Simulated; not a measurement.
K3B6BrO10: Electric field gradients

The cell is a measured structure from the Crystallography Open Database (COD), its atoms then relaxed with PBE in this cell.

```yaml
crystal:
  lattice:
    - [5.05765, 2.92004, 2.95307]
    - [-5.05765, 2.92004, 2.95307]
    - [0.00000, -5.84007, 2.95307]
  atoms:
    - { symbol: K, position: [0.05532, 0.51463, 0.05532] }
    - { symbol: K, position: [0.05532, 0.05532, 0.51463] }
    - { symbol: K, position: [0.51463, 0.05532, 0.05532] }
    - { symbol: B, position: [0.62615, 0.36442, 0.62615] }
    - { symbol: B, position: [0.62615, 0.62615, 0.36442] }
    - { symbol: B, position: [0.36442, 0.62615, 0.62615] }
    - { symbol: B, position: [0.95490, 0.50352, 0.50352] }
    - { symbol: B, position: [0.50352, 0.95490, 0.50352] }
    - { symbol: B, position: [0.50352, 0.50352, 0.95490] }
    - { symbol: Br, position: [0.99093, 0.99093, 0.99093] }
    - { symbol: O, position: [0.85167, 0.38254, 0.61875] }
    - { symbol: O, position: [0.61875, 0.85167, 0.38254] }
    - { symbol: O, position: [0.38254, 0.61875, 0.85167] }
    - { symbol: O, position: [0.61875, 0.38254, 0.85167] }
    - { symbol: O, position: [0.38254, 0.85167, 0.61875] }
    - { symbol: O, position: [0.85167, 0.61875, 0.38254] }
    - { symbol: O, position: [0.49123, 0.16048, 0.49123] }
    - { symbol: O, position: [0.49123, 0.49123, 0.16048] }
    - { symbol: O, position: [0.16048, 0.49123, 0.49123] }
    - { symbol: O, position: [0.54746, 0.54746, 0.54746] }
```

Atoms are numbered from 1 in the order listed; like atoms form one site, named after its first atom.

Method: Kohn–Sham DFT, r2SCAN, plane waves and PAW, scalar-relativistic, 500 eV cutoff, Γ-centred 4×4×4 k-points, Fermi–Dirac smearing 0.02 eV.

C_Q = eQV_zz/h, which is 24.18 MHz for Q = 1 b and V_zz = 10²¹ V/m²; η = (V_xx − V_yy)/V_zz.

41K: I = 3/2, Q = 73.40 mb; ¹¹B: I = 3/2, Q = 40.59 mb; 79Br: I = 3/2, Q = 308.7 mb; O-17: I = 5/2, Q = -25.58 mb. Nuclear quadrupole moments: year-2017 set (Pyykkö).

Q: Which values are expected at the nuclei?

A: 

```tsv
site	atoms (order as listed)	first shell	V_zz (10²¹ V/m²)	η	C_Q (MHz)
K	1, 2, 3	6 O at 2.78–2.84 Å, 2 Br at 3.30–3.32 Å; also 2 B at 3.14 Å	1.55	0.30	2.75
B4	4, 5, 6	4 O at 1.46–1.53 Å	0.64	0.17	0.630
B7	7, 8, 9	3 O at 1.37–1.38 Å	2.60	0.06	2.55
Br	10	6 K at 3.30–3.32 Å	-2.70	0.00	-20.2
O11	11, 12, 13, 14, 15, 16	2 B at 1.37–1.47 Å, angle 124°; also 2 K at 2.78–2.79 Å	8.35	0.03	-5.16
O17	17, 18, 19	2 B at 1.38–1.46 Å, angle 129°; also 2 K at 2.84 Å	10.54	0.89	-6.52
O20	20	3 B at 1.53 Å	-13.65	0.00	8.44
```

An axis of threefold or higher order runs through Br and O20, so V_zz lies along it and η is zero. At B7 V_zz stands upright on the plane through its three neighbours (within 5°). At O11 V_zz runs parallel to the line that joins its two neighbours (within 1°).

The largest force is 0.3 eV/Å, so the atoms aren't at the calculated equilibrium and relaxing them would move these values.

Run time: the run behind this (20 atoms in its input) needed 77 s of wall time on one thread of Arm Neoverse V2. Command: `dft run input.yaml --threads 1 --pin off --max-ram 2560MiB --backend cpu --events-out ev --progress --plain --runs-dir out`. The host was shared, and the program was a development build.
